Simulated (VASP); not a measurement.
# Nb: convergence, equation of state

Nb, Im-3m (no. 229), 1 atom in the cell. OptB88-vdW; PAW potentials Nb_sv (PBE set). VASP 6.6.1.

Wanted: equilibrium volume within 0.2 %; bulk modulus within 1 %.

What the run is for: equation of state.

Caution: the series after EDIFF ran at its loose choice, so their scatter is partly unfinished convergence.

The series start from Plane-wave cutoff (eV): 380; Smearing width (eV): 0.1; k-point mesh: 15 × 15 × 15; Volumes: 5 from 0.92 to 1.08; Precision mode (PREC): Accurate; Electronic threshold (eV): 1e-6; Start of each volume: each volume from scratch. Each series keeps the choices made before it, and each single choice may use up half of a tolerance. Times cover all steps of a run.

## Plane-wave cutoff (eV)

| Plane-wave cutoff (eV) | Equilibrium volume (Å³/atom) | Bulk modulus (GPa) | Time (s) |
|---|---|---|---|
| 240 | 18.15 | 188.4 | 24 |
| 300 | 18.1 | 177.6 | 30 |
| 340 | 18.09 | 177.9 | 45 |
| 380 | 18.08 | 178.3 | 52 |
| 440 | 18.06 | 176.8 | 59 |
| 520 | 18.07 | 177.4 | 80 |
| 620 (reference) | 18.07 | 177.4 | 83 |

Chosen: 440, the loosest value from which every tighter one stays within half of the tolerance.

## Smearing width (eV)

| Smearing width (eV) | Equilibrium volume (Å³/atom) | Bulk modulus (GPa) | Time (s) |
|---|---|---|---|
| 0.4 | 18.07 | 174 | 60 |
| 0.3 | 18.07 | 174.7 | 60 |
| 0.2 | 18.07 | 175.8 | 60 |
| 0.15 | 18.07 | 175.8 | 63 |
| 0.1 | 18.06 | 176.8 | 59 |
| 0.05 (reference) | 18.06 | 178.1 | 62 |

Chosen: 0.05; the next looser run is off by more than half of the tolerance, so convergence isn't shown beyond this value.

These runs use the 15 × 15 × 15 mesh, and narrower widths need denser meshes.

## k-point mesh

| k-point mesh | Equilibrium volume (Å³/atom) | Bulk modulus (GPa) | Time (s) |
|---|---|---|---|
| 5 × 5 × 5 | 17.9 | 185.7 | 37 |
| 6 × 6 × 6 | 17.76 | 172.7 | 37 |
| 8 × 8 × 8 | 18.09 | 181.5 | 40 |
| 10 × 10 × 10 | 18.1 | 163.9 | 44 |
| 13 × 13 × 13 | 17.98 | 177.9 | 51 |
| 15 × 15 × 15 | 18.06 | 178.1 | 62 |
| 18 × 18 × 18 | 18.03 | 173.9 | 76 |
| 22 × 22 × 22 (reference) | 18.04 | 173.3 | 104 |

Chosen: 18 × 18 × 18.

## Volumes

| Volumes | Equilibrium volume (Å³/atom) | Bulk modulus (GPa) | Time (s) |
|---|---|---|---|
| 5 from 0.88 to 1.12 | 18.04 | 171.2 | 75 |
| 5 from 0.92 to 1.08 | 18.03 | 173.9 | 76 |
| 7 from 0.91 to 1.09 (reference) | 18.03 | 173.4 | 104 |

Chosen: 5 from 0.92 to 1.08.

## Precision mode (PREC)

| Precision mode (PREC) | Equilibrium volume (Å³/atom) | Bulk modulus (GPa) | Time (s) |
|---|---|---|---|
| SingleN | 18.03 | 173.1 | 24 |
| Normal | 18.03 | 174 | 36 |
| Accurate (reference) | 18.03 | 173.9 | 76 |

Chosen: SingleN.

## Electronic threshold (eV)

| Electronic threshold (eV) | Equilibrium volume (Å³/atom) | Bulk modulus (GPa) | Time (s) |
|---|---|---|---|
| 0.001 | 18.03 | 173.1 | 20 |
| 0.0001 | 18.03 | 173.1 | 21 |
| 1e-5 | 18.03 | 173.1 | 24 |
| 1e-6 | 18.03 | 173.1 | 24 |
| 1e-7 (reference) | 18.03 | 173.1 | 26 |

Chosen: 0.001.

## Start of each volume

| Start of each volume | Equilibrium volume (Å³/atom) | Bulk modulus (GPa) | Time (s) |
|---|---|---|---|
| each volume from scratch | 18.03 | 173.1 | 20 |
| orbitals of the volume before (WAVECAR) | 18.03 | 173 | 14 |

Chosen: each volume from scratch; no other choice that stays within half of the tolerance saves 30 % of the time.

## All choices together

| Input | Equilibrium volume (Å³/atom) | Bulk modulus (GPa) | Time (s) |
|---|---|---|---|
| the program's defaults (naive) | 17.75 | 176.8 | 7.5 |
| chosen settings | 18.03 | 173.1 | 20 |
| reference settings throughout | 18.04 | 173.6 | 194 |

The chosen settings stay within the tolerance of the reference run, but the reference itself isn't shown to be converged in: Smearing width (eV).

## The input

INCAR:
```
  AGGAC = 0.0
  ALGO = Normal
  EDIFF = 0.001
  ENCUT = 440
  GGA = BO
  GGA_COMPAT = False
  ISIF = 2
  ISMEAR = 2
  LASPH = True
  LCHARG = False
  LREAL = False
  LUSE_VDW = True
  LWAVE = False
  NELM = 120
  NSW = 0
  PARAM1 = 0.1833333333
  PARAM2 = 0.22
  PREC = SingleN
  SIGMA = 0.05
```

KPOINTS:
```
Automatic mesh
0
Gamma
  18 18 18
  0 0 0
```

POSCAR.step1:
```
Nb
1.0
   -1.6183391774      1.6183391774      1.6183391774
    1.6183391774     -1.6183391774      1.6183391774
    1.6183391774      1.6183391774     -1.6183391774
Nb
1
Direct
    0.0000000000      0.0000000000      0.0000000000
```

POSCAR.step2:
```
Nb
1.0
   -1.6414614324      1.6414614324      1.6414614324
    1.6414614324     -1.6414614324      1.6414614324
    1.6414614324      1.6414614324     -1.6414614324
Nb
1
Direct
    0.0000000000      0.0000000000      0.0000000000
```

POSCAR.step3:
```
Nb
1.0
   -1.6639500000      1.6639500000      1.6639500000
    1.6639500000     -1.6639500000      1.6639500000
    1.6639500000      1.6639500000     -1.6639500000
Nb
1
Direct
    0.0000000000      0.0000000000      0.0000000000
```

POSCAR.step4:
```
Nb
1.0
   -1.6858465900      1.6858465900      1.6858465900
    1.6858465900     -1.6858465900      1.6858465900
    1.6858465900      1.6858465900     -1.6858465900
Nb
1
Direct
    0.0000000000      0.0000000000      0.0000000000
```

POSCAR.step5:
```
Nb
1.0
   -1.7071886859      1.7071886859      1.7071886859
    1.7071886859     -1.7071886859      1.7071886859
    1.7071886859      1.7071886859     -1.7071886859
Nb
1
Direct
    0.0000000000      0.0000000000      0.0000000000
```

Commands (each step's output is kept before the next begins):
```
cat potpaw_PBE.64/Nb_sv/POTCAR > POTCAR
cp POSCAR.step1 POSCAR
mpirun -np 1 vasp_std > vasp.out
cp POSCAR.step2 POSCAR
mpirun -np 1 vasp_std > vasp.out
cp POSCAR.step3 POSCAR
mpirun -np 1 vasp_std > vasp.out
cp POSCAR.step4 POSCAR
mpirun -np 1 vasp_std > vasp.out
cp POSCAR.step5 POSCAR
mpirun -np 1 vasp_std > vasp.out
```

The chosen input took VASP 6.6.1 20 s on 1 core (Intel Xeon 6975P-C (Granite Rapids)), a shared host.

## An input that fails: cutoff far too low, on coarse grids (PREC = Low)

The electronic steps end as usual, but the curve of energy over volume can't be fitted.

Changes against the starting input:
```
(all steps)
- PREC = Accurate
- NELM = 120
- ENCUT = 380
+ PREC = Low
+ NELM = 81
+ ENCUT = 180
```
